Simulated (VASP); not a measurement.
# TaS2 in VASP: relaxation of cell and atoms with PBE+D4

Aim: the relaxation of cell and atoms of TaS2 with PBE+D4.

Program: VASP 6.6.1. These are calculated values, not measurements. Logs are shortened: lines on timing, memory, paths and dates and some standing lists are left out, and cuts for length are marked.

## Step 1: The structure

The cell holds a sheet with vacuum, 3 atoms: a = 3.320 Å, b = 3.320 Å, c = 19.120 Å, α = 90.00°, β = 90.00°, γ = 120.00°.

The cell was built by a generator and needn't be a form met in nature.

## Step 2: Relaxation of cell and atoms, PBE+D4

File INCAR:

```
PREC = Accurate
ENCUT = 600
EDIFF = 1E-6
ISMEAR = 0
SIGMA = 0.08
LREAL = F
LASPH = T
NELM = 120
ALGO = Normal
ISIF = 3
LWAVE = F
LCHARG = F
GGA = PE
IVDW = 13
IBRION = 2
NSW = 40
EDIFFG = -0.005
LATTICE_CONSTRAINTS = .TRUE. .TRUE. .FALSE.
KPAR = 4
```

File KPOINTS:

```
Automatic mesh
0
Gamma
  12 12 1
```

File POSCAR:

```
TaS2
1.0
    3.3200000000      0.0000000000      0.0000000000
   -1.6600000000      2.8752043400      0.0000000000
    0.0000000000      0.0000000000     19.1200000000
S Ta
2 1
Direct
    0.6666670000      0.3333330000      0.4184100400
    0.6666670000      0.3333330000      0.5815899600
    0.3333330000      0.6666670000      0.5000000000
```

Potentials or basis: VASP PAW PBE potentials, release 64 (S, Ta_pv).

The run is started by

```sh
$ cat potpaw_PBE.64/S/POTCAR potpaw_PBE.64/Ta_pv/POTCAR > POTCAR
$ mpirun -np 4 vasp_std > vasp.out
```

OUTCAR:

```text
PREC = Accurate
   ENCUT = 600
   EDIFF = 1E-6
   ISMEAR = 0
   LREAL = F
   LASPH = T
   NELM = 120
   ISIF = 3
   GGA = PE
   IVDW = 13
   IBRION = 2
   NSW = 40
   EDIFFG = -0.005

 ion  position               nearest neighbor table
   1  0.667  0.333  0.418-   3 2.47   3 2.47   3 2.47
   2  0.667  0.333  0.582-   3 2.47   3 2.47   3 2.47
   3  0.333  0.667  0.500-   1 2.47   2 2.47   1 2.47   2 2.47   1 2.47   2 2.47

  LATTYP: Found a hexagonal cell.
 ALAT       =     3.3200000000
 C/A-ratio  =     5.7590361446

  Lattice vectors:

 A1 = (   3.3200000000,   0.0000000000,   0.0000000000)
 A2 = (  -1.6600000000,   2.8752043400,   0.0000000000)
 A3 = (   0.0000000000,   0.0000000000,  19.1200000000)

Analysis of symmetry for initial positions (statically):
=====================================================================
 Subroutine PRICEL returns:
 Original cell was already a primitive cell.

 Routine SETGRP: Setting up the symmetry group for a
 hexagonal supercell.

 Subroutine GETGRP returns: Found 12 space group operations
 (whereof 12 operations were pure point group operations)
 out of a pool of 24 trial point group operations.

The static configuration has the point symmetry D_3h.

Analysis of symmetry for dynamics (positions and initial velocities):
=====================================================================
 Subroutine PRICEL returns:
 Original cell was already a primitive cell.

 Routine SETGRP: Setting up the symmetry group for a
 hexagonal supercell.

 Subroutine GETGRP returns: Found 12 space group operations
 (whereof 12 operations were pure point group operations)
 out of a pool of 24 trial point group operations.

The dynamic configuration has the point symmetry D_3h.

 Subroutine INISYM returns: Found 12 space group operations
 (whereof 12 operations are pure point group operations),
 and found     1 'primitive' translations

----------------------------------------------------------------------------------------

                                     Primitive cell

  volume of cell :     182.5134

  direct lattice vectors                    reciprocal lattice vectors
     3.320000000  0.000000000  0.000000000     0.301204819  0.173900684  0.000000000
    -1.660000000  2.875204340  0.000000000     0.000000000  0.347801367  0.000000000
     0.000000000  0.000000000 19.120000000     0.000000000  0.000000000  0.052301255

  length of vectors
     3.320000000  3.320000000 19.120000000     0.347801367  0.347801367  0.052301255

  position of ions in fractional coordinates (direct lattice)
     0.666667000  0.333333000  0.418410040
     0.666667000  0.333333000  0.581589960
     0.333333000  0.666667000  0.500000000

  ion indices of the primitive-cell ions
   primitive index   ion index
                 1           1
                 2           2
                 3           3

----------------------------------------------------------------------------------------

 KPOINTS: Automatic mesh

Automatic generation of k-mesh.
 Grid dimensions read from file:
 generate k-points for:   12   12    1

 Generating k-lattice:

  Cartesian coordinates                     Fractional coordinates (reciprocal lattice)
     0.025100402  0.014491724  0.000000000     0.083333333  0.000000000  0.000000000
     0.000000000  0.028983447  0.000000000     0.000000000  0.083333333  0.000000000
     0.000000000  0.000000000  0.052301255     0.000000000  0.000000000  1.000000000

  Length of vectors
     0.028983447  0.028983447  0.052301255

  Shift w.r.t. Gamma in fractional coordinates (k-lattice)
     0.000000000  0.000000000  0.000000000

 Subroutine IBZKPT returns following result:
 ===========================================

 Found     19 irreducible k-points:

 Following reciprocal coordinates:
            Coordinates               Weight
  0.000000  0.000000  0.000000      1.000000
  0.083333  0.000000  0.000000      6.000000
  0.166667  0.000000  0.000000      6.000000
  0.250000  0.000000  0.000000      6.000000
  0.333333  0.000000  0.000000      6.000000
  0.416667  0.000000  0.000000      6.000000
[... 11 lines left out ...]
  0.333333  0.250000  0.000000     12.000000
  0.333333  0.333333  0.000000      2.000000
   k-points           NKPTS =     19   k-points in BZ     NKDIM =     19   number of bands    NBANDS=     15
   number of dos      NEDOS =    301   number of ions     NIONS =      3
   total plane-waves  NPLWV = 125440
   dimension x,y,z NGX =    28 NGY =   28 NGZ =  160
   dimension x,y,z NGXF=    56 NGYF=   56 NGZF=  320
   ions per type =               2   1
   NGX,Y,Z   is equivalent  to a cutoff of  14.02, 14.02, 13.91 a.u.
   NGXF,Y,Z  is equivalent  to a cutoff of  28.04, 28.04, 27.82 a.u.
 SYSTEM =  unknown system
   PREC   = accura    normal or accurate (medium, high low for compatibility)
   ISTART =      0    job   : 0-new  1-cont  2-samecut
   ICHARG =      2    charge: 1-file 2-atom 10-const
   ISPIN  =      1    spin polarized calculation?
   LNONCOLLINEAR =      F non collinear calculations
   LSORBIT =      F    spin-orbit coupling
   LASPH  =      T    aspherical Exc in radial PAW
   ENCUT  =  600.0 eV  44.10 Ry    6.64 a.u.   6.63  6.63 38.19*2*pi/ulx,y,z
   NELM   =    120;   NELMIN=  2; NELMDL= -5     # of ELM steps
   EDIFF  = 0.1E-05   stopping-criterion for ELM
   LREAL  =      F    real-space projection
   EDIFFG = -.5E-02   stopping-criterion for IOM
   NSW    =     40    number of steps for IOM
   IBRION =      2    ionic relax: 0-MD 1-quasi-New 2-CG
   NFREE  =      1    steps in history (QN), initial steepest desc. (CG)
   ISIF   =      3    stress and relaxation
   ISYM   =      2    0-nonsym 1-usesym 2-fastsym
   POTIM  = 0.5000    time-step for ionic-motion
   TEBEG  =    0.0;   TEEND  =   0.0 temperature during run
   PSTRESS=    0.0 pullay stress
   NELECT =      23.0000    total number of electrons
   NUPDOWN=      -1.0000    fix difference up-down
   EMIN   =  10.00;   EMAX   =-10.00  energy-range for DOS
   EFERMI =   0.00;   METHOD = LEGACY
   ISMEAR =     0;   SIGMA  =   0.08  broadening in eV -4-tet -1-fermi 0-gaus
   EFERMI_NEDOS =   21; number of points for ismear=-14 and -15
   IALGO  =     38    algorithm
   IMIX   =      4    mixing-type and parameters
     AMIX     =   0.40;   BMIX     =  1.00
     AMIX_MAG =   1.60;   BMIX_MAG =  1.00
  volume/ion in A,a.u.               =      60.84       410.55
  Fermi-wavevector in a.u.,A,eV,Ry     =   0.820766  1.551022  9.165652  0.673656
  Thomas-Fermi vector in A             =   1.931806
   LORBIT       =      0    0 simple, 1 ext, 2 COOP (PROOUT), +10 PAW based schemes
   GGA     = PE    functional components
   LHFCALC =     F    Hartree Fock is set to
   AEXX    =    0.0000 exact exchange contribution
   IVDW    =    13    specifies the selected vdW correction
   LEPSILON=     F    determine dielectric tensor
   LRPA    =     F    only Hartree local field effects (RPA)
 conjugate gradient relaxation of ions
 non-spin polarized calculation
 Gauss-broadening in eV      SIGMA  =   0.08
  energy-cutoff  :      600.00
  volume of cell :      182.51
 maximum number of plane-waves:      6151
 NGX is ok and might be reduce to    28
   NGX = 13   NGY = 13   NGZ = 77

--------------------------------------- Ionic step        1  -------------------------------------------

 number of electron      22.9999998 magnetization

 Free energy of the ion-electron system (eV)
  ---------------------------------------------------
  ext. energy  EPLUGINS =         0.00000000
  ---------------------------------------------------
  free energy    TOTEN  =       -23.21621343 eV

  energy without entropy =      -23.20926507  energy(sigma->0) =      -23.21273925

------------------------ aborting loop because EDIFF is reached ----------------------------------------

  DFT-D4 for vdW energy calculation

  Edisp (eV):   -0.72353

  FORCE on cell =-STRESS in cart. coord.  units (eV):
  Direction    XX          YY          ZZ          XY          YZ          ZX
  --------------------------------------------------------------------------------------
  -------------------------------------------------------------------------------------
  Total       0.00915     0.00915     0.22990     0.00000     0.00000     0.00000
  in kB       0.08035     0.08035     2.01817     0.00000     0.00000     0.00000
  external pressure =        0.73 kB  Pullay stress =        0.00 kB

 VOLUME and BASIS-vectors are now :
 -----------------------------------------------------------------------------
  energy-cutoff  :      600.00
  volume of cell :      182.51
      direct lattice vectors                 reciprocal lattice vectors
     3.320000000  0.000000000  0.000000000     0.301204819  0.173900684  0.000000000
    -1.660000000  2.875204340  0.000000000     0.000000000  0.347801367  0.000000000
     0.000000000  0.000000000 19.120000000     0.000000000  0.000000000  0.052301255
[... 83 lines left out ...]
 POSITION                                       TOTAL-FORCE (eV/Angst)
 -----------------------------------------------------------------------------------
      1.66026      0.95855      7.99628         0.000000     -0.000000     -0.004268
      1.66026      0.95855     11.12372         0.000000     -0.000000      0.004268
     -0.00000      1.91710      9.56000        -0.000000      0.000000      0.000000
 -----------------------------------------------------------------------------------
    total drift:                               -0.001271      0.000734      0.000000

  FREE ENERGIE OF THE ION-ELECTRON SYSTEM (eV)
  ---------------------------------------------------
  free  energy   TOTEN  =       -23.9400452830 eV

  energy  without entropy=      -23.9331488947  energy(sigma->0) =      -23.93659709

--------------------------------------- Ionic step        4  -------------------------------------------

 number of electron      22.9999999 magnetization

 Free energy of the ion-electron system (eV)
  ---------------------------------------------------
  ext. energy  EPLUGINS =         0.00000000
  ---------------------------------------------------
  free energy    TOTEN  =       -23.21602779 eV

  energy without entropy =      -23.20921251  energy(sigma->0) =      -23.21262015

 E-fermi :  -2.5298     XC(G=0):  -3.8491

 val. band max:       -2.5799381308   @ k =   0.1667   0.1667   0.0000
 cond. band min:      -2.5169565713   @ k =   0.2500   0.0000   0.0000
 fundamental gap:      0.0629815595
 Fermi energy:        -2.5298144195

 k-point     1 :       0.0000    0.0000    0.0000
  band No.  band energies     occupation
      1     -37.0413      2.00000
      2     -36.9219      2.00000
      3     -36.9219      2.00000
      4     -16.5790      2.00000
      5     -15.0150      2.00000
      6      -8.1460      2.00000
      7      -4.9294      2.00000
      8      -4.9294      2.00000
      9      -4.1028      2.00000
     10      -3.7931      2.00000
     11      -3.7930      2.00000
     12      -1.5336      0.00000
     13       0.7774      0.00000
     14       0.7775      0.00000
     15       0.8551      0.00000
[... 348 lines left out ...]
 POSITION                                       TOTAL-FORCE (eV/Angst)
 -----------------------------------------------------------------------------------
      1.65824      0.95738      7.99477        -0.000000     -0.000000     -0.000750
      1.65824      0.95738     11.12523         0.000000      0.000000      0.000750
     -0.00000      1.91477      9.56000         0.000000      0.000000      0.000000
 -----------------------------------------------------------------------------------
    total drift:                               -0.001269      0.000733      0.000000

  FREE ENERGIE OF THE ION-ELECTRON SYSTEM (eV)
  ---------------------------------------------------
  free  energy   TOTEN  =       -23.9401195461 eV

  energy  without entropy=      -23.9333042700  energy(sigma->0) =      -23.93671191

 reached required accuracy - stopping structural energy minimisation
```

Run time: 31 s. Hardware: 4 MPI ranks of Intel Xeon 6975P-C (Granite Rapids), shared host; peak memory 0.4 GiB.

Results:

* Free energy: -23.9401 eV
* Relaxed volume: 60.71 Å³/atom
* Relaxed cell: a = 3.316 Å, b = 3.316 Å, c = 19.120 Å, α = 90.00°, β = 90.00°, γ = 120.00°
* Space group after relaxing (to 0.05 Å): P-6m2 (No. 187)
* Energy gained by relaxing: 0.1 meV/atom
* Ionic steps: 4
* Band gap on the k mesh: none (metal or under the smearing width)
* Dispersion energy per atom: -0.241 eV

Step by step:
| step | energy change (eV) | largest force (eV/Å) | pressure (GPa) | volume (Å³) |
| --- | --- | --- | --- | --- |
| 1 | 0.0000 | 0.0740 | 0.07 | 182.51 |
| 2 | -0.0003 | 0.0070 | -0.04 | 182.57 |
| 3 | -0.0003 | 0.0043 | -0.04 | 182.57 |
| 4 | -0.0004 | 0.0007 | -0.01 | 182.13 |

Final structure:
```yaml
crystal:
  lattice:
    - [3.31648, 0.00000, 0.00000]
    - [-1.65824, 2.87215, 0.00000]
    - [0.00000, 0.00000, 19.12000]
  atoms:
    - { symbol: S, position: [0.66667, 0.33333, 0.41814] }
    - { symbol: S, position: [0.66667, 0.33333, 0.58186] }
    - { symbol: Ta, position: [0.33333, 0.66667, 0.50000] }
```

Levels at points of the mesh, in eV from the Fermi level:
```tsv
k point	band 8	band 9	band 10	band 11	band 12	band 13	band 14	band 15
(0.00, 0.00, 0.00)	-2.40	-1.57	-1.26	-1.26	1.00	3.31	3.31	3.38
(0.50, 0.00, 0.00)	-3.82	-2.89	-1.58	-1.22	-0.27	3.69	4.07	4.49
```

The run has no spin-orbit coupling, so splittings on Ta are missing.
